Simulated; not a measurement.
Theory: DFT PBE, scalar-relativistic, plane waves, PAW. All cells share a 420 eV cutoff and Γ-centred k meshes spaced at most about 0.3 Å⁻¹ (about 0.25 or finer for metals, 2π included). No spin polarisation.

Each guess is relaxed in cell and atoms at zero pressure, on a coarse mesh first where it starts far from rest and then on a converged one. The steps can't lower the symmetry of the start, but it can rise. Energies are static (0 K, no zero-point motion).

Two unrelaxed guesses for ZrSn₂S₃:

A.

Space group R-3m:H (No. 166). a = 6.101 Å, b = 6.101 Å, c = 13.646 Å, α = 90.00°, β = 90.00°, γ = 120.00°
```tsv
atom	site	symmetry	x	y	z
Zr	3a	-3m	0.0000	0.0000	0.0000
Sn	6c	3m	0.3333	0.6667	0.2937
S	9d	.2/m	0.8333	0.1667	0.1667
```

B.

Space group P-3m1 (No. 164). a = 4.099 Å, b = 4.099 Å, c = 10.111 Å, α = 90.00°, β = 90.00°, γ = 120.00°
| atom | site | symmetry | x | y | z |
| --- | --- | --- | --- | --- | --- |
| Zr | 1a | -3m. | 0.0000 | 0.0000 | 0.0000 |
| Sn | 2d | 3m. | 0.3333 | 0.6667 | 0.6687 |
| S | 2d | 3m. | 0.3333 | 0.6667 | 0.1658 |
| S | 1b | -3m. | 0.0000 | 0.0000 | 0.5000 |

**Question.** Where do they end, and which end is lower?

**Answer.** B ends lower, by 222 meV/atom. A: R-3m at 24.4 Å³/atom → R-3m at 24.0 Å³/atom; B: P-3m1 at 24.5 Å³/atom → P-3m1 at 23.9 Å³/atom. Counting S atoms around Sn and Zr (those within 1.25 times the shortest such distance or 1.15 times the sum of covalent radii, 1.27 where that leaves under three), the end of A and the end of B both have Zr 6, Sn 3. End of A. Conventional cell: a = 7.020 Å, c = 10.124 Å. Zr is surrounded by 6 S at 2.64 Å and 2 Sn at 3.44 Å; around Sn lie 3 S at 2.68 Å, 1 Sn at 3.24 Å and 1 Zr at 3.44 Å; around S lie 2 Zr at 2.64 Å and 2 Sn at 2.68 Å. End of B. Conventional cell: a = 3.607 Å, c = 12.740 Å. Around Zr lie 6 S at 2.58 Å; around Sn lie 3 S at 2.84 Å; S on a site of symmetry 3m is surrounded by 3 Zr at 2.58 Å; 1 more site not described.

Ends held by symmetry can be saddle points. No dispersion correction is applied, so the spacing and binding between layers, chains or molecules are poorly described (P-3m1), and this can change margins and order among such cells.
